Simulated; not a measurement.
Method: DFT PBE+D3(BJ), scalar-relativistic, plane waves, PAW. The final run on the 3-atom cell used 420 eV, a Γ-centred 18×18×10 mesh, 0.10 eV smearing and no spin polarisation.

Energies over the elements count from the elements' standard structures at the same level, with no fitted energy shifts.

Question: Propose a candidate for a trigonal metal made of C and Ti, with a formation energy near −0.63 eV/atom and about 13 Å³ per atom, in a cell of 3 atoms.

Answer: Ti2C, space group P-3m1 (No. 164). Ti is surrounded by 3 C at 2.10 Å and 12 Ti at 2.91–3.06 Å; around C lie 6 Ti at 2.10 Å.

Space group P-3m1 (No. 164). a = 3.025 Å, b = 3.025 Å, c = 4.838 Å, α = 90.00°, β = 90.00°, γ = 120.00°
```
atom  site  symmetry       x       y       z
  Ti    2d       3m.  0.3333  0.6667  0.7593
   C    1a      -3m.  0.0000  0.0000  0.0000
```

The volume per atom is 12.78 Å³. The density is 4.67 g/cm³. The formation energy is −0.63 eV/atom and the gap on the 18×18×10 mesh of the 3-atom cell is 0 eV (a metal).

The structure comes from a generated guess, relaxed at this level; another structure or a mixture of phases may lie lower. Other answers may fit too; this one was computed.

Symmetry constrained the relaxation, so the result can be a saddle point.

Wall-clock times with 3 atoms in the input, where recorded: PBE+D3(BJ) single point (2 runs), 1.2 to 5.5 s each; PBE+D3(BJ) cell relaxation, 30 s. They ran on one thread of Arm Neoverse V1. The times give a sense of scale, and aren't a controlled comparison. The hosts were shared, and the program was a development build.
